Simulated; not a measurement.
**BaO: energy and stress against strain**

Method: DFT LDA, scalar-relativistic, plane waves, PAW.

**1. The structure to begin with**

It takes space group P4/nmm (No. 129, tetragonal). The conventional cell has a = 4.759 Å, b = 4.759 Å, c = 3.951 Å, α = 90.00°, β = 90.00°, γ = 90.00°. Around Ba (site symmetry 4mm) lie 4 O at 2.61 Å. O (site symmetry -4m2) has 4 Ba at 2.61 Å as nearest neighbours.

As a file:

```
Ba O
1.0
     4.75922    0.00000    0.00000
     0.00000    4.75922    0.00000
     0.00000    0.00000    3.95136
Ba O
2 2
Direct
  0.00000 0.50000 0.27246
  0.50000 0.00000 0.72754
  0.50000 0.50000 0.00000
  0.00000 0.00000 0.00000
```

It goes back to a database entry, which need not be the stable form.

No relaxation comes first: the listed cell is the starting point.

**2. The reference: the undisturbed cell on the scan's mesh**

input.yaml reads:

```yaml
crystal:
  lattice:
    - [4.759217, 0.0, 0.0]
    - [0.0, 4.759217, 0.0]
    - [0.0, 0.0, 3.951357]
  atoms:
    - { symbol: Ba, position: [0.0, 0.5, 0.27246] }
    - { symbol: Ba, position: [0.5, 0.0, 0.72754] }
    - { symbol: O, position: [0.5, 0.5, 0.0] }
    - { symbol: O, position: [0.0, 0.0, 0.0] }
basis:
  ecutwfc: 420
kpoints:
  mp_grid: { grid: [6, 6, 6] }
hamiltonian:
  xc: lda
scf:
  occupations: { method: gaussian, width: 0.05 }
output:
  forces: true
  stress: true
  eigenvalues: true
```

**Question.** How long does this run take on 1 thread of an x86-64 CPU, shared host, and how much memory does it need?

About 2.1 s, with a peak of 0.41 GiB.
